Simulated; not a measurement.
# SnSb2Te4: further runs on the relaxed cell

This session takes SnSb2Te4 and sets out to fit an equation of state.

Method: DFT PBEsol, scalar-relativistic, plane waves, PAW.

## Step 1: The starting structure

The structure is trigonal, space group R-3m (No. 166). The conventional cell has a = 4.321 Å, b = 4.321 Å, c = 40.735 Å, α = 90.00°, β = 90.00°, γ = 120.00°. Around Sn (site symmetry -3m) lie 6 Te at 3.12 Å. Sb (site symmetry 3m) has 6 Te at 3.00 to 3.16 Å as nearest neighbours. Around Te (site symmetry 3m) lie 3 Sb at 3.00 Å. Around Te (site symmetry 3m) lie 3 Sn at 3.12 Å and 3 Sb at 3.16 Å.

Structure file:

```xyz
7
Lattice="2.1604 1.2473 13.5782 -2.1604 1.2473 13.5782 0.0000 -2.4946 13.5782" Properties=species:S:1:pos:R:3 pbc="T T T"
Sn    0.0000    0.0000    0.0000
Sb    0.0000    0.0000   23.3349
Sb    0.0000    0.0000   17.3999
Te    0.0000    0.0000   35.2428
Te    0.0000    0.0000    5.4920
Te    0.0000    0.0000   29.0320
Te    0.0000    0.0000   11.7028
```

It goes back to an entry of the Materials Project.

This cell was relaxed beforehand with the same method: volume 31.36 Å³/atom, gap on the mesh 0.14 eV.

## Step 2: Point at V/V0 = 0.97

input.yaml reads:

```yaml
crystal:
  lattice:
    - [2.138549251, 1.2346919857, 13.4410861328]
    - [-2.138549251, 1.2346919857, 13.4410861328]
    - [0.0, -2.4693839715, 13.4410861328]
  atoms:
    - { symbol: Sn, position: [0.0, 0.0, 0.0] }
    - { symbol: Sb, position: [0.5728495362, 0.5728495362, 0.5728495362] }
    - { symbol: Sb, position: [0.4271504638, 0.4271504638, 0.4271504638] }
    - { symbol: Te, position: [0.8651766294, 0.8651766294, 0.8651766294] }
    - { symbol: Te, position: [0.1348233706, 0.1348233706, 0.1348233706] }
    - { symbol: Te, position: [0.7127072691, 0.7127072691, 0.7127072691] }
    - { symbol: Te, position: [0.2872927309, 0.2872927309, 0.2872927309] }
basis:
  ecutwfc: 420
kpoints:
  mp_grid: { grid: [9, 9, 9] }
hamiltonian:
  xc: pbesol
scf:
  occupations: { method: gaussian, width: 0.02 }
output:
  forces: true
  stress: true
  eigenvalues: true
relax:
  adjacent_minimum: "off"
  f_tol: 0.01
  max_steps: 30
  cell: { stress_tol: 0.1, fix: [volume] }
```

Command:

```
> dft run input.yaml --threads 4 --pin off --max-ram 10240MiB --backend cpu --events-out ev --progress --plain --runs-dir out
```

## Step 3: Point at V/V0 = 1.03

Changes to input.yaml since step 2:

```diff
@@ -2,5 +2,5 @@
   lattice:
-    - [2.138549251, 1.2346919857, 13.4410861328]
-    - [-2.138549251, 1.2346919857, 13.4410861328]
-    - [0.0, -2.4693839715, 13.4410861328]
+    - [2.1817639092, 1.2596419803, 13.7126964045]
+    - [-2.1817639092, 1.2596419803, 13.7126964045]
+    - [0.0, -2.5192839606, 13.7126964045]
   atoms:
```

## Step 4: Point at V/V0 = 0.94

input.yaml reads:

```yaml
crystal:
  lattice:
    - [2.1190265441, 1.2234205456, 13.2664951525]
    - [-2.1190265441, 1.2234205456, 13.2664951525]
    - [0.0, -2.4468410913, 13.2664951525]
  atoms:
    - { symbol: Sn, position: [0.0, 0.0, 0.0] }
    - { symbol: Sb, position: [0.5723549397, 0.5723549397, 0.5723549397] }
    - { symbol: Sb, position: [0.4276450603, 0.4276450603, 0.4276450603] }
    - { symbol: Te, position: [0.8640170665, 0.8640170665, 0.8640170665] }
    - { symbol: Te, position: [0.1359829335, 0.1359829335, 0.1359829335] }
    - { symbol: Te, position: [0.7129131467, 0.7129131467, 0.7129131467] }
    - { symbol: Te, position: [0.2870868533, 0.2870868533, 0.2870868533] }
basis:
  ecutwfc: 420
kpoints:
  mp_grid: { grid: [9, 9, 9] }
hamiltonian:
  xc: pbesol
scf:
  occupations: { method: gaussian, width: 0.02 }
output:
  forces: true
  stress: true
  eigenvalues: true
relax:
  adjacent_minimum: "off"
  f_tol: 0.01
  max_steps: 30
  cell: { stress_tol: 0.1, fix: [volume] }
```

## Step 5: Point at V/V0 = 1.06

input.yaml reads:

```yaml
crystal:
  lattice:
    - [2.1955844569, 1.2676212772, 13.9349916545]
    - [-2.1955844569, 1.2676212772, 13.9349916545]
    - [0.0, -2.5352425544, 13.9349916545]
  atoms:
    - { symbol: Sn, position: [0.0, 0.0, 0.0] }
    - { symbol: Sb, position: [0.5738357331, 0.5738357331, 0.5738357331] }
    - { symbol: Sb, position: [0.4261642669, 0.4261642669, 0.4261642669] }
    - { symbol: Te, position: [0.8669606515, 0.8669606515, 0.8669606515] }
    - { symbol: Te, position: [0.1330393485, 0.1330393485, 0.1330393485] }
    - { symbol: Te, position: [0.7122501912, 0.7122501912, 0.7122501912] }
    - { symbol: Te, position: [0.2877498088, 0.2877498088, 0.2877498088] }
basis:
  ecutwfc: 420
kpoints:
  mp_grid: { grid: [9, 9, 9] }
hamiltonian:
  xc: pbesol
scf:
  occupations: { method: gaussian, width: 0.02 }
output:
  forces: true
  stress: true
  eigenvalues: true
relax:
  adjacent_minimum: "off"
  f_tol: 0.01
  max_steps: 30
  cell: { stress_tol: 0.1, fix: [volume] }
```

## Step 6: Point at V/V0 = 0.91

input.yaml reads:

```yaml
crystal:
  lattice:
    - [2.0968045602, 1.2105906772, 13.1167617561]
    - [-2.0968045602, 1.2105906772, 13.1167617561]
    - [0.0, -2.4211813545, 13.1167617561]
  atoms:
    - { symbol: Sn, position: [0.0, 0.0, 0.0] }
    - { symbol: Sb, position: [0.5720628877, 0.5720628877, 0.5720628877] }
    - { symbol: Sb, position: [0.4279371123, 0.4279371123, 0.4279371123] }
    - { symbol: Te, position: [0.8631318646, 0.8631318646, 0.8631318646] }
    - { symbol: Te, position: [0.1368681354, 0.1368681354, 0.1368681354] }
    - { symbol: Te, position: [0.7130162804, 0.7130162804, 0.7130162804] }
    - { symbol: Te, position: [0.2869837196, 0.2869837196, 0.2869837196] }
basis:
  ecutwfc: 420
kpoints:
  mp_grid: { grid: [9, 9, 9] }
hamiltonian:
  xc: pbesol
scf:
  occupations: { method: gaussian, width: 0.02 }
output:
  forces: true
  stress: true
  eigenvalues: true
relax:
  adjacent_minimum: "off"
  f_tol: 0.01
  max_steps: 30
  cell: { stress_tol: 0.1, fix: [volume] }
```

## Step 7: Volume × 1.10

input.yaml reads:

```yaml
crystal:
  lattice:
    - [2.2051539199, 1.2731462093, 14.3356044979]
    - [-2.2051539199, 1.2731462093, 14.3356044979]
    - [0.0, -2.5462924186, 14.3356044979]
  atoms:
    - { symbol: Sn, position: [0.0, 0.0, 0.0] }
    - { symbol: Sb, position: [0.5758899038, 0.5758899038, 0.5758899038] }
    - { symbol: Sb, position: [0.4241100962, 0.4241100962, 0.4241100962] }
    - { symbol: Te, position: [0.8701946111, 0.8701946111, 0.8701946111] }
    - { symbol: Te, position: [0.1298053889, 0.1298053889, 0.1298053889] }
    - { symbol: Te, position: [0.7112806556, 0.7112806556, 0.7112806556] }
    - { symbol: Te, position: [0.2887193444, 0.2887193444, 0.2887193444] }
basis:
  ecutwfc: 420
kpoints:
  mp_grid: { grid: [9, 9, 9] }
hamiltonian:
  xc: pbesol
scf:
  occupations: { method: gaussian, width: 0.02 }
output:
  forces: true
  stress: true
  eigenvalues: true
relax:
  adjacent_minimum: "off"
  f_tol: 0.01
  max_steps: 30
  cell: { stress_tol: 0.1, fix: [volume] }
```

## Step 8: The cell scaled to 0.88 of its volume

input.yaml reads:

```yaml
crystal:
  lattice:
    - [2.0722360808, 1.1964060591, 12.9868957044]
    - [-2.0722360808, 1.1964060591, 12.9868957044]
    - [0.0, -2.3928121181, 12.9868957044]
  atoms:
    - { symbol: Sn, position: [0.0, 0.0, 0.0] }
    - { symbol: Sb, position: [0.5719119176, 0.5719119176, 0.5719119176] }
    - { symbol: Sb, position: [0.4280880824, 0.4280880824, 0.4280880824] }
    - { symbol: Te, position: [0.862451238, 0.862451238, 0.862451238] }
    - { symbol: Te, position: [0.137548762, 0.137548762, 0.137548762] }
    - { symbol: Te, position: [0.7130434346, 0.7130434346, 0.7130434346] }
    - { symbol: Te, position: [0.2869565654, 0.2869565654, 0.2869565654] }
basis:
  ecutwfc: 420
kpoints:
  mp_grid: { grid: [9, 9, 9] }
hamiltonian:
  xc: pbesol
scf:
  occupations: { method: gaussian, width: 0.02 }
output:
  forces: true
  stress: true
  eigenvalues: true
relax:
  adjacent_minimum: "off"
  f_tol: 0.01
  max_steps: 30
  cell: { stress_tol: 0.1, fix: [volume] }
```

(Steps that only read results are left out.)

What does the calculation give? Wanted: equation of state.

As calculated:

| quantity | value |
| --- | --- |
| equation of state | no sound fit |

**Reading.** A single Birch-Murnaghan curve does not pin these points down (rms 0.80 meV/atom, B' 12.2), so no bulk modulus is given. Spin-orbit coupling is left out, which matters for the bands of Sb, Te.

Wall-clock times with 7 atoms in the input, where recorded: PBEsol fixed-volume relaxation (7 runs), 75 s to 1.7 min each; PBEsol cell relaxation, 1.9 min. They ran on 4 threads of Arm Neoverse V1. The times give a sense of scale, and aren't a controlled comparison. The hosts were shared, so the times are rough. The program was a development build.
